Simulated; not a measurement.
Runs of the program on MnBr2. All rows change the cell; the cell of one of them follows. It takes space group C2/m (No. 12, monoclinic). Conventional cell: a = 7.026 Å, b = 4.307 Å, c = 4.954 Å, α = 90.00°, β = 90.04°, γ = 90.00°. Around Mn (site symmetry 2/m) lie 6 Br at 2.62 to 2.90 Å. Around Br (site symmetry m) lie 3 Mn at 2.62 to 2.90 Å. The cell comes from a database or a generator and needn't be the stable form of this composition.

```csv
level,spin,U,k mesh,gap on the mesh (eV),pressure (GPa),moment (μB),largest force (eV/Å)
PBEsol+U,"collinear, antiferromagnetic start",Mn d U = 7 eV,5 × 5 × 2,2.50,1.2,0.00,1.16
PBEsol+U,"collinear, antiferromagnetic start",Mn d U = 4 eV,5 × 5 × 2,2.48,0.1,0.00,1.23
PBEsol+U,"collinear, ferrimagnetic start",Mn d U = 4 eV,3 × 5 × 4,2.07,0.1,0.00,1.23
PBE+U,"collinear, antiferromagnetic start",Mn d U = 3 eV,3 × 5 × 4,(b),(a),0.00,1.27
PBE+U,"collinear, ferrimagnetic start",Mn d U = 8 eV,5 × 5 × 2,2.64,4.2,0.00,1.16
PBEsol+U,"collinear, ferrimagnetic start",Mn d U = 7 eV,5 × 5 × 2,2.50,1.2,0.00,1.16
PBE+U,"collinear, antiferromagnetic start",Mn d U = 8 eV,5 × 5 × 2,2.64,4.2,0.00,1.16
```

Alike in all rows: task single point; potentials or basis built-in PAW; cell another cell of the same crystal, with 6 atoms; cutoff (eV) 420; smearing gaussian 0.05 eV.

**Question.** Fill in the values left out.

**Answer.** (a) 2.4; (b) 2.11.

Caveats: the magnetic or orbital state may not be the lowest; odd divisions of the mesh miss points on the zone boundary, where band edges often lie, so the gap on the mesh can be too wide; forces of over 1 eV/Å show positions far from the minimum, so gaps and moduli don't describe the material at rest; the PAW data sets come from PBE, with cores solved anew for the run's functional, which leaves a small shift of forces and pressure (some runs).

A k mesh can miss the band edges, and the runs leave out spin-orbit coupling on Br.

Wall time of the runs with 6 atoms in the input: PBEsol+U single point (4 runs), 5.1 to 9.2 s each; PBE+U single point (3 runs), 4.5 to 8.7 s each. They ran on 2 threads of Intel Xeon Platinum 8488C (Sapphire Rapids). Launch command: `dft run input.yaml --threads 2 --pin off --max-ram 5632MiB --backend cpu --events-out ev --progress --plain --runs-dir out`. Each time covers all that its run computed. The hosts were shared, so the times are rough. The program was a development build.
